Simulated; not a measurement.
**Charge transition levels of Ni started in the widest void in diamond Si**

Supercell of 65 atoms (a = 10.866 Å, b = 10.866 Å, c = 10.866 Å, α = 90.00°, β = 90.00°, γ = 90.00°), the single k point (¼, ¼, ¼) without its symmetry partners, the program with PAW and plane waves, without spin–orbit coupling. Each charge state was relaxed with PBEsol; where several starts ran, each row takes the lowest. The valence top and gap of the host come from its small cell on a dense mesh, with the band extrema sought between the mesh points, lined up by the mean potential. Energies hold the monopole and alignment terms (assumed dielectric constant 11.7) and put the Fermi level at the host's valence top.

PBEsol (host gap 0.46 eV):

| charge | energy less that of q = +2 (eV) | moment (μB) | nearest atoms to the placed atom or the middle of the vacant sites (Å) |
| --- | --- | --- | --- |
| +2 | 0.000 | 0.0 | Si 2.29, Si 2.31, Si 2.32, Si 2.32 |
| +1 | -0.461 | 1.0 | Si 2.29, Si 2.30, Si 2.30, Si 2.34 |
| 0 | -0.668 | 0 (no spin) | Si 2.29, Si 2.30, Si 2.30, Si 2.38 |

Q: Where do the PBEsol transition levels lie? A level (q/q′) is [E(q′) − E(q)]/(q − q′).

A: Among the charges computed, from the valence top: (+2/+1) at -0.46 eV, below the gap; (+1/0) at -0.21 eV, below the gap.

A level within a few tenths of an eV of an edge may be shallow, or near the edge only because that functional's gap is too small. A cell of this size at one k point can't place a shallow carrier.

Each state relaxed from few starts and may have missed a lower structure; the structure can change with the charge, also beyond the atoms listed.

A level outside the gap means that one of its two charge states isn't stable for a Fermi level in the gap, in this cell.

Of the three charge states computed, the neutral one is lowest for any Fermi level in the gap, so the calculation gives no sign of a donor level for interstitial Ni. This is tentative, since the (+1/0) level lies only 0.21 eV below the valence top. The result fits the usual picture of late 3d metals in silicon's interstitial sites: the 4s electrons drop into the d shell, which for neutral Ni is then filled and, with the high nuclear charge, lies deep among the valence states. Ionisation would then probably take electrons from states of largely host character rather than open the 3d shell. The nearest Ni–Si distances, which hardly change with charge, are compatible with this but don't prove it. Nor does the moment of 1.0 μB at +1 settle the matter, as a hole in the Si valence states and one in the Ni d shell would both leave one unpaired electron. Without negative charge states, acceptor behaviour, and hence full electrical inactivity, remains untested.

Timing: 7 timed runs behind this needed 2.1 to 74 s of wall time each (median 12 s), on 7 to 8 threads of Arm Neoverse V2 (where recorded), plus one NVIDIA GB200 or GB300 GPU for 4 of the runs. For example: PBEsol single point (4 runs), 2.1 to 18 s each on 7 to 8 threads, plus one NVIDIA GB300 GPU for 2 of the runs; PBEsol relaxation (2 runs, 65 atoms), 12 to 74 s each on 7 to 8 threads, plus one NVIDIA GB200 GPU for one of the runs. Launch command of the longest: `dft run in.yaml --threads 7 --pin off --max-ram 13300MiB --runs-dir r --events-out ev --progress --plain`. The times give a sense of scale, and aren't a controlled comparison. Some machines were shared, and the program was a development build.
